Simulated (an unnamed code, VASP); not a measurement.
# AlGaAs2 in two plane-wave programs, part 2 of 2

Aim: how closely do two programs agree when they are given the same cell, functional and k mesh? The cell is taken from a series of runs on this material, whose earlier steps may have relaxed, scaled, displaced or heated it; both programs get it as it stands.

VASP 6.6.1 and the unnamed code.

So far: Set-up; the unnamed code: single point, PBEsol, spin-orbit coupling; VASP: single point, PBEsol, spin-orbit coupling.

### 3. VASP: single point, PBEsol, spin-orbit coupling (continued)

Level of this step: PBEsol, spin-orbit coupling; plane waves and PAW (Ga_d, As, Al) (VASP).

OUTCAR, selected parts (step 3):

```text
ion  position               nearest neighbor table
   1  0.000  0.000  0.021-   7 2.45   7 2.45  18 2.45  18 2.45
   2  0.500  0.500  0.104-   7 2.45   7 2.45   8 2.45   8 2.45
   3  0.000  0.000  0.187-   9 2.45   9 2.45   8 2.45   8 2.45
   4  0.500  0.500  0.270-   9 2.45   9 2.45  10 2.45  10 2.45
   5  0.000  0.000  0.354-  11 2.45  11 2.45  10 2.45  10 2.45
   6  0.500  0.500  0.437-  11 2.45  11 2.45  12 2.45  12 2.45
   7  0.500  0.000  0.063-   2 2.45   2 2.45   1 2.45   1 2.45
   8  0.000  0.500  0.146-   2 2.45   2 2.45   3 2.45   3 2.45
   9  0.500  0.000  0.229-   3 2.45   3 2.45   4 2.45   4 2.45
  10  0.000  0.500  0.312-   5 2.45   5 2.45   4 2.45   4 2.45
  11  0.500  0.000  0.395-   5 2.45   5 2.45   6 2.45   6 2.45
  12  0.000  0.500  0.478-  19 2.45  19 2.45   6 2.45   6 2.45
  13  0.500  0.000  0.562-  19 2.46  19 2.46  20 2.46  20 2.46
  14  0.000  0.500  0.645-  21 2.46  21 2.46  20 2.46  20 2.46
  15  0.500  0.000  0.729-  21 2.46  21 2.46  22 2.46  22 2.46
  16  0.000  0.500  0.812-  22 2.46  22 2.46  23 2.46  23 2.46
  17  0.500  0.000  0.896-  24 2.46  24 2.46  23 2.46  23 2.46
  18  0.000  0.500  0.979-  24 2.45  24 2.45   1 2.45   1 2.45
  19  0.000  0.000  0.520-  12 2.45  12 2.45  13 2.46  13 2.46
  20  0.500  0.500  0.604-  13 2.46  13 2.46  14 2.46  14 2.46
  21  0.000  0.000  0.687-  14 2.46  14 2.46  15 2.46  15 2.46
  22  0.500  0.500  0.771-  16 2.46  16 2.46  15 2.46  15 2.46
  23  0.000  0.000  0.854-  17 2.46  17 2.46  16 2.46  16 2.46
  24  0.500  0.500  0.938-  18 2.45  18 2.45  17 2.46  17 2.46

  LATTYP: Found a simple tetragonal cell.
 ALAT       =     4.0116911607
 C/A-ratio  =     8.4572046228

 Subroutine GETGRP returns: Found  8 space group operations
 (whereof  4 operations were pure point group operations)

The static configuration has the point symmetry C_2v.
 The point group associated with its full space group is D_2d.

 Found     20 irreducible k-points:

   k-points           NKPTS =     20   k-points in BZ     NKDIM =     20   number of bands    NBANDS=    204

   dimension x,y,z NGX =    30 NGY =   30 NGZ =  250
   dimension x,y,z NGXF=    60 NGYF=   60 NGZF=  500

   ENCUT  =  500.0 eV  36.75 Ry    6.06 a.u.   7.31  7.31 61.86*2*pi/ulx,y,z

   NELECT =     156.0000    total number of electrons

 k-points in reciprocal lattice and weights: Automatic mesh
   0.00000000  0.00000000  0.00000000       0.014
   0.16666667  0.00000000  0.00000000       0.056
   0.33333333  0.00000000  0.00000000       0.056
   0.50000000  0.00000000  0.00000000       0.028
   0.16666667  0.16666667  0.00000000       0.056
   0.33333333  0.16666667  0.00000000       0.111
   0.50000000  0.16666667  0.00000000       0.056
   0.33333333  0.33333333  0.00000000       0.056
   0.50000000  0.33333333  0.00000000       0.056
[...]
0.50000000  0.33333333  0.50000000       0.056
   0.50000000  0.50000000  0.50000000       0.014

 average (electrostatic) potential at core
       1 -66.0529       2 -66.0286       3 -66.0260       4 -66.0260       5 -66.0286
       6 -66.0529       7 -50.0091       8 -50.0059       9 -50.0050      10 -50.0059
      11 -50.0091      12 -49.8401      13 -49.6987      14 -49.7009      15 -49.7012
      16 -49.7009      17 -49.6987      18 -49.8400      19 -76.1933      20 -76.2401
      21 -76.2415      22 -76.2415      23 -76.2401      24 -76.1933

 E-fermi :   4.3813

 k-point     1 :       0.0000    0.0000    0.0000
  band No.  band energies     occupation
    ...
    152       3.6327      1.00000
    153       3.9128      1.00000
    154       3.9128      1.00000
    155       3.9571      1.00000
    156       3.9571      1.00000
    157       4.8055      0.00000
    158       4.8055      0.00000
    159       4.9350      0.00000
    160       4.9350      0.00000
    161       5.1205      0.00000
    ...

 k-point     2 :       0.1667    0.0000    0.0000
  band No.  band energies     occupation
    ...
    152       3.5139      1.00000
    153       3.5662      1.00000
    154       3.5785      1.00000
    155       3.7822      1.00000
    156       3.7862      1.00000
    157       5.4070      0.00000
    158       5.4161      0.00000
    159       5.5831      0.00000
    160       5.5904      0.00000
    161       5.6713      0.00000
    ...

 k-point     3 :       0.3333    0.0000    0.0000
  band No.  band energies     occupation
    ...
    152       3.1586      1.00000
    153       3.2605      1.00000
    154       3.2629      1.00000
    155       3.3990      1.00000
    156       3.4001      1.00000
[...]
161       5.7251      0.00000
    ...

  Total        0.7707983      0.7708025      0.7526814      0.0000000      0.0000000      0.0000000
  in kB        2.2617302      2.2617426      2.2085704      0.0000000      0.0000000      0.0000000
  external PRESSURE =       2.2440144 kB  Pullay stress =       0.0000000 kB

  energy-cutoff  :      500.00
  volume of cell :      546.02
      direct lattice vectors                 reciprocal lattice vectors
     4.011691161  0.000000000  0.000000000     0.249271432  0.000000000  0.000000000
     0.000000000  4.011702196  0.000000000     0.000000000  0.249270746  0.000000000
     0.000000000  0.000000000 33.927693030     0.000000000  0.000000000  0.029474447

 POSITION                                       TOTAL-FORCE (eV/Angst)
 -----------------------------------------------------------------------------------
      0.00000      0.00000      0.71762         0.000000      0.000000      0.001300
      2.00585      2.00585      3.53635         0.000000      0.000000     -0.000156
      0.00000      0.00000      6.35564         0.000000      0.000000      0.000100
      2.00585      2.00585      9.17503         0.000000      0.000000     -0.000100
      0.00000      0.00000     11.99432         0.000000      0.000000      0.000156
      2.00585      2.00585     14.81305         0.000000      0.000000     -0.001300
      2.00585      0.00000      2.12725         0.000000      0.000000     -0.000619
      0.00000      2.00585      4.94591         0.000000      0.000000     -0.000053
      2.00585      0.00000      7.76533         0.000000      0.000000     -0.000000
      0.00000      2.00585     10.58476         0.000000      0.000000      0.000053
      2.00585      0.00000     13.40342         0.000000      0.000000      0.000619
      0.00000      2.00585     16.22772         0.000000      0.000000     -0.010572
      2.00585      0.00000     19.05821         0.000000      0.000000      0.000562
      0.00000      2.00585     21.89384         0.000000      0.000000      0.000133
      2.00585      0.00000     24.72918         0.000000      0.000000     -0.000000
      0.00000      2.00585     27.56452         0.000000      0.000000     -0.000133
      2.00585      0.00000     30.40016         0.000000      0.000000     -0.000562
      0.00000      2.00585     33.23065         0.000000      0.000000      0.010572
      0.00000      0.00000     17.64083         0.000000      0.000000     -0.002132
      2.00585      2.00585     20.47596         0.000000      0.000000     -0.000238
      0.00000      0.00000     23.31148         0.000000      0.000000     -0.000038
      2.00585      2.00585     26.14688         0.000000      0.000000      0.000038
      0.00000      0.00000     28.98241         0.000000      0.000000      0.000238
      2.00585      2.00585     31.81753         0.000000      0.000000      0.002132
 -----------------------------------------------------------------------------------
    total drift:                                0.000000      0.000000     -0.001105

  FREE ENERGIE OF THE ION-ELECTRON SYSTEM (eV)
  ---------------------------------------------------
  free  energy   TOTEN  =      -115.0332030832 eV

  energy  without entropy=     -115.0332030832  energy(sigma->0) =     -115.03320308

 Spin-Orbit-Coupling matrix elements
 Ion:    1  E_soc:     -0.0119552
 Ion:    2  E_soc:     -0.0119970
 Ion:    3  E_soc:     -0.0119981
 Ion:    4  E_soc:     -0.0119981
 Ion:    5  E_soc:     -0.0119970
 Ion:    6  E_soc:     -0.0119552
 Ion:    7  E_soc:     -0.0239778
 Ion:    8  E_soc:     -0.0240349
 Ion:    9  E_soc:     -0.0240479
 Ion:   10  E_soc:     -0.0240349
 Ion:   11  E_soc:     -0.0239778
 Ion:   12  E_soc:     -0.0234802
 Ion:   13  E_soc:     -0.0229421
 Ion:   14  E_soc:     -0.0228849
 Ion:   15  E_soc:     -0.0228763
 Ion:   16  E_soc:     -0.0228849
 Ion:   17  E_soc:     -0.0229421
 Ion:   18  E_soc:     -0.0234802
 Ion:   19  E_soc:     -0.0001857
 Ion:   20  E_soc:     -0.0001863
 Ion:   21  E_soc:     -0.0001862
 Ion:   22  E_soc:     -0.0001862
 Ion:   23  E_soc:     -0.0001863
 Ion:   24  E_soc:     -0.0001857

 total charge
# of ion       s       p       d       tot
------------------------------------------
    1        0.880   0.794   9.994  11.669
    2        0.883   0.800   9.993  11.676
    3        0.883   0.799   9.993  11.675
    4        0.883   0.799   9.993  11.675
    5        0.883   0.800   9.993  11.676
    6        0.880   0.794   9.994  11.669
    7        1.211   1.589   0.031   2.831
    8        1.212   1.588   0.031   2.831
    9        1.212   1.588   0.031   2.831
   10        1.212   1.588   0.031   2.831
   11        1.211   1.589   0.031   2.831
   12        1.204   1.634   0.028   2.866
   13        1.197   1.678   0.024   2.899
   14        1.197   1.678   0.024   2.899
   15        1.197   1.678   0.024   2.899
   16        1.197   1.678   0.024   2.899
   17        1.197   1.678   0.024   2.899
   18        1.204   1.634   0.028   2.866
   19        0.404   0.368   0.000   0.772
   20        0.403   0.366   0.000   0.768
   21        0.402   0.366   0.000   0.768
   22        0.402   0.366   0.000   0.768
   23        0.403   0.366   0.000   0.768
   24        0.404   0.368   0.000   0.772
--------------------------------------------------
tot         22.162  26.587  60.292 109.041

 magnetization (x)
# of ion       s       p       d       tot
------------------------------------------
    1        0.000   0.000   0.000   0.000
    2        0.000   0.000   0.000   0.000
    3        0.000   0.000   0.000   0.000
    4        0.000   0.000   0.000   0.000
    5        0.000   0.000   0.000   0.000
    6        0.000   0.000   0.000   0.000
    7        0.000   0.000   0.000   0.000
    8        0.000   0.000   0.000   0.000
    9        0.000   0.000   0.000   0.000
   10        0.000   0.000   0.000   0.000
   11        0.000   0.000   0.000   0.000
   12        0.000   0.000   0.000   0.000
   13        0.000   0.000   0.000   0.000
   14        0.000   0.000   0.000   0.000
   15        0.000   0.000   0.000   0.000
   16        0.000   0.000   0.000   0.000
   17        0.000   0.000   0.000   0.000
   18        0.000   0.000   0.000   0.000
   19        0.000   0.000   0.000   0.000
   20        0.000   0.000   0.000   0.000
   21        0.000   0.000   0.000   0.000
   22        0.000   0.000   0.000   0.000
   23        0.000   0.000   0.000   0.000
   24        0.000   0.000   0.000   0.000
--------------------------------------------------
tot          0.000   0.000   0.000   0.000

 magnetization (y)
# of ion       s       p       d       tot
------------------------------------------
    1        0.000   0.000   0.000   0.000
    2        0.000   0.000   0.000   0.000
    3        0.000   0.000   0.000   0.000
    4        0.000   0.000   0.000   0.000
    5        0.000   0.000   0.000   0.000
    6        0.000   0.000   0.000   0.000
    7        0.000   0.000   0.000   0.000
    8        0.000   0.000   0.000   0.000
    9        0.000   0.000   0.000   0.000
   10        0.000   0.000   0.000   0.000
   11        0.000   0.000   0.000   0.000
   12        0.000   0.000   0.000   0.000
   13        0.000   0.000   0.000   0.000
   14        0.000   0.000   0.000   0.000
   15        0.000   0.000   0.000   0.000
   16        0.000   0.000   0.000   0.000
   17        0.000   0.000   0.000   0.000
   18        0.000   0.000   0.000   0.000
   19        0.000   0.000   0.000   0.000
   20        0.000   0.000   0.000   0.000
   21        0.000   0.000   0.000   0.000
   22        0.000   0.000   0.000   0.000
   23        0.000   0.000   0.000   0.000
   24        0.000   0.000   0.000   0.000
--------------------------------------------------
tot          0.000   0.000   0.000   0.000

 magnetization (z)
# of ion       s       p       d       tot
------------------------------------------
    1        0.000   0.000   0.000   0.000
    2        0.000   0.000   0.000   0.000
    3        0.000   0.000   0.000   0.000
    4        0.000   0.000   0.000   0.000
    5        0.000   0.000   0.000   0.000
    6        0.000   0.000   0.000   0.000
    7        0.000   0.000   0.000   0.000
    8        0.000   0.000   0.000   0.000
    9        0.000   0.000   0.000   0.000
   10        0.000   0.000   0.000   0.000
   11        0.000   0.000   0.000   0.000
   12        0.000   0.000   0.000   0.000
   13        0.000   0.000   0.000   0.000
   14        0.000   0.000   0.000   0.000
   15        0.000   0.000   0.000   0.000
   16        0.000   0.000   0.000   0.000
   17        0.000   0.000   0.000   0.000
   18        0.000   0.000   0.000   0.000
   19        0.000   0.000   0.000   0.000
   20        0.000   0.000   0.000   0.000
   21        0.000   0.000   0.000   0.000
   22        0.000   0.000   0.000   0.000
   23        0.000   0.000   0.000   0.000
   24        0.000   0.000   0.000   0.000
--------------------------------------------------
tot          0.000   0.000   0.000   0.000

[... 2 further parts left out ...]
```

The run ends at a pressure of 0.22 GPa, with forces up to 0.011 eV/Å.

### 4. Differences

Known differences besides the potentials themselves: spin-orbit coupling enters by fully relativistic files in the unnamed code and inside the spheres in VASP; the data sets hold 276 valence electrons in the unnamed code (on its PAW fully relativistic soft_1 files) and 156 in VASP; the unnamed code makes its cores anew for this functional, VASP keeps those of its PBE data sets; the unnamed code takes its cutoff from its data sets, VASP runs at 500 eV. Total energies have different zeros and are not compared.

Both answers:

```
              quantity  unnamed  VASP  difference
        pressure (GPa)    0.00   0.22       -0.22
gap on the k mesh (eV)   0.839  0.848      -0.009
```

The largest component of a force difference here is 11 meV/Å. A gap on the mesh is an upper bound, since the band edges may lie between its points.

### 5. Summary of results

```
difference in gap on the k mesh (single point, PBEsol, spin-orbit coupling) : -0.0094 eV
```

In words: The difference in gap on the k mesh is -0.0094 eV (single point, PBEsol, spin-orbit coupling), within the 0.08 eV picked in this series as the mark of a large difference. The data sets hold unlike numbers of valence electrons (276 in the unnamed code and 156 in VASP), so part of the differences may come from the potentials. Such differences can come from data sets, numerical settings and the points named under the comparisons, not from the functional's error against experiment.

Measured cost of the runs behind these results (PBEsol, spin-orbit, AlGaAs2, 24 atoms, k-mesh 6×6×2), on shared hosts:

| program | run | cutoff | hardware | wall time |
| --- | --- | --- | --- | --- |
| VASP | SCF | 500 eV | 4 MPI ranks of AMD EPYC 9R14 (Zen 4) | not given |
| unnamed code | SCF and bands | 420 eV | 1 × NVIDIA H100 80GB HBM3 (shared by up to 6 runs) with 3 threads of AMD EPYC 7R13 (Zen 3) | 24 s |

[Lines on the potential files, build, host, timing and source positions are cut from VASP's logs without a mark.]

[Logs are printed without paths, hosts, clocks, repeated set-up lines and the standing remarks that a program may print on its own settings, such as how far it seeks lower states.]

[Hosts, paths, dates, database ids (printed as entryN), source tags and the programs' standing remarks are cut or masked in the printed files.]

[VASP runs that did not converge can be left out without a line of their own.]
